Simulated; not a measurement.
A plane-wave DFT run (scalar-relativistic PAW potentials unless the input names others): input and command.

```yaml
crystal:
  lattice:
    - [3.5759959069, 0.0, 0.0]
    - [-1.7879979534, 3.0969032992, 0.0]
    - [0.0, 0.0, 32.0]
  atoms:
    - { symbol: Zr, position: [0.0, 0.0, 0.5] }
    - { symbol: S, position: [0.3333333333, 0.6666666667, 0.5466195336] }
    - { symbol: S, position: [0.6666666667, 0.3333333333, 0.4533804664] }
  periodic: [true, true, false]
basis:
  ecutwfc: 420
kpoints:
  mp-grid: { grid: [9, 9, 1] }
hamiltonian:
  xc: pbe
  dispersion: d3bj
scf:
  occupations: { method: gaussian, width: 0.02 }
  max_iter: 75
output:
  forces: true
  eigenvalues: true
  stress: true
```

```bash
dft run input.yaml --threads 1 --pin off --max-ram 3072MiB --backend cpu --events-out ev --progress --plain --runs-dir out
```

Question: What is wrong with this input?

Answer: The program refuses it, because of a misspelt key (the key kpoints.mp_grid typed as mp-grid). With the key spelt rightly it is accepted.

Abridged log:
```
Error: YAML parse error: error: line 14 column 3: unknown field `mp-grid`, expected one of mp_grid, list, band_path, initial_grid, further_shifts
  --> <input>:14:3
   |
12 |   ecutwfc: 420
13 | kpoints:
14 |   mp-grid: { grid: [9, 9, 1] }
   |   ^ unknown field `mp-grid`, expected one of mp_grid, list, band_path, initial_grid, further_shifts
15 | hamiltonian:
16 |   xc: pbe
   |
```